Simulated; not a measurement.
The calculation used an electronic-structure code, DFT PBE, scalar-relativistic, plane waves, PAW. All cells share a 420 eV cutoff and Γ-centred k meshes spaced at most about 0.3 Å⁻¹ (about 0.25 or finer for metals, 2π included). No spin polarisation.

All energies are static (0 K, no zero-point motion).

Compare these two cells of SnBiCl₃, each relaxed at this level.

A.

```
Sn Bi Cl
1.0
     5.46363    0.00000    0.00000
     0.00000    5.46363    0.00000
     0.00000    0.00000    5.46363
Sn Bi Cl
1 1 3
Direct
  0.00000 0.00000 0.00000
  0.50000 0.50000 0.50000
  0.50000 0.00000 0.00000
  0.00000 0.50000 0.00000
  0.00000 0.00000 0.50000
```

B.

```
Sn Bi Cl
1.0
     5.55452    0.00000    0.00000
     0.00000    5.55452    0.00000
     0.00000    0.00000    5.55452
Sn Bi Cl
1 1 3
Direct
  0.00000 0.00000 0.00000
  0.50000 0.50000 0.50000
  0.00000 0.50000 0.50000
  0.50000 0.50000 0.00000
  0.50000 0.00000 0.50000
```

Problem. Which placement of the atoms is lower in energy, and by how much?

Solution. A is lower, by 53 meV/atom. The two share one framework of sites and differ in which element sits where. A has the cubic perovskite type, space group Pm-3m (No. 221), 32.6 Å³/atom and no gap on its mesh; B has the cubic perovskite type, space group Pm-3m (No. 221), 34.3 Å³/atom and no gap. Counting Cl atoms around Bi and Sn (those within 1.25 times the shortest such distance or 1.15 times the sum of covalent radii; the shortest distance is added where it is long for a bond), A has Sn 6, Bi 12 from 3.9 Å and B has Sn 12 from 3.9 Å, Bi 6. The denser one is the lower, and pressure would at first widen the difference. Both come from invented guesses.

These runs have no spin–orbit coupling, which can matter for Bi. Cells relaxed within their symmetry can be saddle points.
